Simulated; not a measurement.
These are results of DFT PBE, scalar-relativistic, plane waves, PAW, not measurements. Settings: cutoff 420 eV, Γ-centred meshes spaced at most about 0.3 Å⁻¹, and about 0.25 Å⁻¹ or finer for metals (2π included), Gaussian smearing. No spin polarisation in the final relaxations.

These are static total energies at zero pressure. All come from trial cells, and lower structures may exist.

Question: Which of these relaxed structures of MgCd5Te6 is the lowest in energy?
A.

```cif
data_structure
_symmetry_space_group_name_H-M 'P-3m1'
_symmetry_Int_Tables_number 164
_cell_length_a 4.3247
_cell_length_b 4.3247
_cell_length_c 21.2568
_cell_angle_alpha 90.000
_cell_angle_beta 90.000
_cell_angle_gamma 120.000
_cell_volume 344.30
loop_
_atom_site_label
_atom_site_type_symbol
_atom_site_symmetry_multiplicity
_atom_site_Wyckoff_symbol
_atom_site_fract_x
_atom_site_fract_y
_atom_site_fract_z
_atom_site_occupancy
Mg1 Mg 1 b 0.00000 0.00000 0.50000 1
Cd1 Cd 1 a 0.00000 0.00000 0.00000 1
Cd2 Cd 2 c 0.00000 0.00000 0.33654 1
Cd3 Cd 2 c 0.00000 0.00000 0.83150 1
Te1 Te 2 d 0.33333 0.66667 0.91583 1
Te2 Te 2 d 0.33333 0.66667 0.25256 1
Te3 Te 2 d 0.33333 0.66667 0.57904 1
```

B.

```cif
data_structure
_symmetry_space_group_name_H-M 'P-4m2'
_symmetry_Int_Tables_number 115
_cell_length_a 4.6737
_cell_length_b 4.6737
_cell_length_c 19.7422
_cell_angle_alpha 90.000
_cell_angle_beta 90.000
_cell_angle_gamma 90.000
_cell_volume 431.23
loop_
_atom_site_label
_atom_site_type_symbol
_atom_site_symmetry_multiplicity
_atom_site_Wyckoff_symbol
_atom_site_fract_x
_atom_site_fract_y
_atom_site_fract_z
_atom_site_occupancy
Mg1 Mg 1 b 0.50000 0.50000 0.00000 1
Cd1 Cd 2 e 0.00000 0.00000 0.83556 1
Cd2 Cd 2 f 0.50000 0.50000 0.33220 1
Cd3 Cd 1 d 0.00000 0.00000 0.50000 1
Te1 Te 2 g 0.50000 0.00000 0.08019 1
Te2 Te 2 g 0.00000 0.50000 0.24833 1
Te3 Te 2 g 0.50000 0.00000 0.41610 1
```

Answer: B. It has Mg and Cd ordered on zinc blende sites, space group P-4m2 (No. 115); the next, A, with Mg and Cd ordered on nickel arsenide sites, space group P-3m1 (No. 164), lies 180 meV/atom higher. Counting Te atoms around Cd and Mg (those within 1.25 times the shortest such distance or 1.15 times the sum of covalent radii), the lowest has Mg 4, Cd 4 and the next has Mg 6, Cd 6.

Spin–orbit coupling, which can matter for Te, is left out. Cells relaxed within their symmetry can be saddle points. Some structure types and database cells were kept out of the candidates from the start, so a known form may be missing.

Time and hardware: of two of the runs behind this (PBE cell relaxation; inputs of 12 atoms), the shorter took 3.7 min of wall time and the longer 4.6 min, on one thread of Intel Xeon 6975P-C (Granite Rapids). Launch command: `dft run input.yaml --threads 1 --pin off --max-ram 2560MiB --backend cpu --events-out ev --progress --plain --runs-dir out`. The hosts were shared, so the times are rough. The program was a development build.
